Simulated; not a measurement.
Method: DFT PBE, scalar-relativistic, plane waves, PAW. Cutoff 420 eV, Γ-centred meshes of about 0.25 Å⁻¹ or finer for metals and 0.3 Å⁻¹ for insulators (2π included), Gaussian smearing. No spin polarisation.

Relaxed structures of Ta2Nb3B, with energies over the first row. Coordination counts Nb or Ta atoms around B (for each partner element, those within 1.25 times its shortest distance or 1.15 times the sum of covalent radii, where it is the nearest in units of that sum or under 1.3).

| # | form | sites | V (Å³/atom) | coordination | ΔE (meV/atom) |
| --- | --- | --- | --- | --- | --- |
| 1 | I4/mmm | Ta 4e; Nb 4e, 2a; B 2b | 16.7 | B 6 | 0 |
| 2 | P4mm | Ta 1a, 1b; Nb 1a, 1a, 1b; B 1b | 16.1 | B 10 | 81 |
| 3 | R-3m | Ta 6c; Nb 3b, 6c; B 3a | 16.9 | B 6 | 106 |

A further structure, relaxed alike:

```yaml
crystal:
  lattice:
    - [3.24652, 0.00000, 0.00000]
    - [0.00000, 3.24652, 0.00000]
    - [0.00000, 0.00000, 9.16311]
  atoms:
    - { symbol: Ta, position: [0.00000, 0.00000, 0.31639] }
    - { symbol: Ta, position: [0.00000, 0.00000, 0.68361] }
    - { symbol: Nb, position: [0.50000, 0.50000, 0.13393] }
    - { symbol: Nb, position: [0.50000, 0.50000, 0.50000] }
    - { symbol: Nb, position: [0.50000, 0.50000, 0.86607] }
    - { symbol: B, position: [0.00000, 0.00000, 0.00000] }
```

Q: Place it among the others.

A: It falls between rows 1 and 2, 67 meV/atom above row 1, with space group P4/mmm (No. 123) and 16.1 Å³/atom. Counting Nb or Ta atoms around B, this cell has B 10 and row 1 has B 6. Ta has 8 Nb at 2.84–2.85 Å, 1 B at 2.90 Å and 5 Ta at 3.25–3.36 Å; Nb on a site of symmetry 4mm is surrounded by 1 Nb at 2.45 Å, 4 B at 2.60 Å, 4 Ta at 2.84 Å and 5 Nb at 3.25–3.35 Å; Nb on a site of symmetry 4/mmm is surrounded by 8 Ta at 2.85 Å and 6 Nb at 3.25–3.35 Å; B is surrounded by 8 Nb at 2.60 Å, 2 Ta at 2.90 Å and 4 B at 3.25 Å.

For metals, differences of a few meV/atom aren't resolved. Spin–orbit coupling, which can matter for Ta, is left out. Trial moments fell under 0.15 μB along the way in I4/mmm, P4/mmm, P4mm and R-3m; another start might hold them. With atoms moved at random, row 1, row 2 and the further cell came back. Row 3 had no clear such test and can be a saddle point.

Wall-clock times, where recorded: PBE single point (4 runs, 6 atoms), 8.5 to 23 s each on one thread; PBE cell relaxation (4 runs, 6 atoms), 49 s to 2.4 min each on one thread; PBE phonon run, 15 min on 3 threads. They ran on Intel Xeon 6975P-C (Granite Rapids). Launch command of the longest: `dft run input.yaml --threads 3 --pin off --max-ram 7680MiB --backend cpu --events-out ev --progress --plain --runs-dir out`. The times give a sense of scale, and aren't a controlled comparison. The hosts were shared with other jobs. The program was a development build.
